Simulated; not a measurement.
Theory: DFT PBE, scalar-relativistic, plane waves, PAW, and for the lanthanide a 4f-in-core norm-conserving potential. Settings: cutoff 630 eV, Γ-centred meshes spaced at most about 0.3 Å⁻¹, and about 0.25 Å⁻¹ or finer for metals (2π included), Gaussian smearing. No spin polarisation.

These are static total energies at zero pressure.

Problem. Order these relaxed structures of Dy3I2 by energy, lowest first, with the energy over the lowest of them.
A.

```xyz
5
Lattice="5.6750 0.0000 0.0000 0.0000 5.6750 0.0000 0.0000 0.0000 5.6750" Properties=species:S:1:pos:R:3 pbc="T T T"
Dy    2.8375    0.0000    0.0000
Dy    0.0000    2.8375    0.0000
Dy    0.0000    0.0000    2.8375
I     2.8375    2.8375    2.8375
I     0.0000    0.0000    0.0000
```

B.

```xyz
5
Lattice="3.1841 1.8383 4.6739 -3.1841 1.8383 4.6739 0.0000 -3.6767 4.6739" Properties=species:S:1:pos:R:3 pbc="T T T"
Dy    1.0962   -1.8987    7.0108
Dy    1.0962    1.8987    7.0108
Dy   -2.1925    0.0000    7.0108
I     0.0000    0.0000    4.7146
I     0.0000    0.0000    9.3071
```

Solution. B (0 meV/atom), A (716 meV/atom). Forms: B R32; A Pm-3m. Counting I atoms around Dy (those within 1.25 times the shortest such distance or 1.15 times the sum of covalent radii, 1.27 where that leaves under three; a plus sign parts nearer from farther groups): B has Dy 4; A has Dy 2+4. Both come from invented guesses.

These runs have no spin–orbit coupling, which can matter for I. In R32, Pm-3m an odd number of valence electrons (the lanthanide is held trivalent, its 4f shell in the core) allows no gap without spin; another valence of the lanthanide, a larger cell or a magnetic state could open one. Cells relaxed within their symmetry can be saddle points. Some types were kept out of the candidates beforehand, so the set may lack a known form.

The lanthanide is trivalent by construction, without f bands, f moments or other valences.
